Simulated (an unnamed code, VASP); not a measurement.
## GaP in VASP and in the unnamed code

```
CELL_PARAMETERS angstrom
1.92788 -3.37205 0.00000
1.92788 3.37205 0.00000
0.00000 0.00000 8.73829
ATOMIC_POSITIONS crystal
Ga 0.00000 0.50000 0.33266
Ga 0.50000 0.00000 0.66734
Ga 0.50000 0.50000 0.00000
P 0.50000 0.00000 0.16603
P 0.00000 0.50000 0.83397
P 0.00000 0.00000 0.50000
```

Alike in both runs: functional PBE; k mesh 6 × 6 × 2; occupations gaussian, width 0.1 eV; no spin polarisation.

The unnamed code relaxed the structure, and its values are those at the end. VASP's run is a single point on that final structure, the one shown.

|  | VASP | unnamed code |
| --- | --- | --- |
| version | VASP 6.6.1 | unnamed code |
| potentials or method | VASP PAW PBE potentials, release 64 (Ga_d, P) | scalar-relativistic, plane waves, PAW |
| plane-wave cutoff (eV) | 520 | 420 |
| valence electrons in the cell | 54 | 54 |

```csv
,VASP,unnamed code,unnamed code less VASP
gap on the k mesh at the Fermi level (eV),none,none,-
pressure (GPa),-0.2,0.0,+0.21
rms of the force components (eV/Å),0.017,0.017,+0.0003
```

A gap of «none» marks a metal or a gap that the smearing closes. The functional is the same, so the differences come from potentials, cutoffs and numerics.

Cost of the runs:

|  | VASP | unnamed code |
| --- | --- | --- |
| wall time | not given | 91 s |
| run on | 1 core | 1 thread |
| processor | Intel Xeon Platinum 8375C (Ice Lake) | Intel Xeon at 2.5 GHz (Skylake/Cascade Lake) |
| launch command | `mpirun -np 1 vasp_std > vasp.out` | `dft run input.yaml --threads 1 --pin off --max-ram 2560MiB --backend cpu --events-out ev --progress --plain --runs-dir out` |

Each time is that of a single run on a shared host, so it is rough. The unnamed code's time covers its whole relaxation, of 5 steps. The unnamed code was a development build. These times show the scale of the cost.
